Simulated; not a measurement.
Trial structure of Zn₅CdO₆, not yet relaxed:

```
Zn Cd O
1.0
     3.29423    0.00000    0.00000
    -1.64711    2.85289    0.00000
     0.00000    0.00000   16.13836
Zn Cd O
5 1 6
Direct
  0.00000 0.00000 0.00000
  0.33333 0.66667 0.83333
  0.66667 0.33333 0.66667
  0.33333 0.66667 0.33333
  0.66667 0.33333 0.16667
  0.00000 0.00000 0.50000
  0.66667 0.33333 0.91667
  0.00000 0.00000 0.75000
  0.33333 0.66667 0.58333
  0.66667 0.33333 0.41667
  0.00000 0.00000 0.25000
  0.33333 0.66667 0.08333
```

Method: DFT PBE, scalar-relativistic, plane waves, PAW. Plane waves to 420 eV, a k mesh through Γ of 6×6×1 on the computed 12-atom cell and Gaussian smearing (0.10 eV); no spin polarisation.

Energies over the elements count from the elements' standard structures at the same level (O₂ as a molecule), with no fitted energy shifts.

Q: What does a single point on this coarse mesh give?

A: The pressure is -16.7 GPa (the mean over three directions, positive in compression), the largest force is 1.35 eV/Å, and the energy is −1.05 eV/atom against the elements. The shortest distance is 2.33 Å.

Q: Is it a good guess?

A: A fair one: relaxing gains about 0.16 eV/atom in 10 ionic steps and ends at −1.208 eV/atom on the finer mesh. The symmetry stays P-3m1 (No. 164). The volume per atom shrinks by 15.5 %, from 12.6 to 10.7 Å³. The shortest distance goes from 2.33 Å (Cd–O and Zn–O) to 2.16 Å (Zn–O). Conventional cell: a = 3.107 Å, c = 15.327 Å. Around Zn on a site of symmetry -3m lie 6 O at 2.18 Å; Cd has 6 O at 2.35 Å; O on its first site is surrounded by 6 Zn at 2.18 Å; 4 more sites not described.

The last run used a 12×12×4 mesh (in the run's order of axes) for its 12-atom cell and Gaussian smearing of 0.02 eV. The relaxation can't lower the symmetry of the start, and the grade says only how near the guess is to its own end. Symmetry constrained the relaxation, so the result can be a saddle point. Another cell of Zn5CdO6 relaxed alike, in P-4m2, lies 128 meV/atom lower, so this cell isn't the stable form at this level.

Wall-clock times with 12 atoms in the input, where recorded: PBE single point (2 runs), 13 to 45 s each; PBE cell relaxation (3 runs), 1.8 to 10 min each. They ran on one thread of Intel Xeon at 2.5 GHz (Skylake/Cascade Lake). Launch command: `dft run input.yaml --threads 1 --pin off --max-ram 2560MiB --backend cpu --events-out ev --progress --plain --runs-dir out`. This isn't a like-for-like benchmark. The hosts were shared with other jobs. The program was a development build.
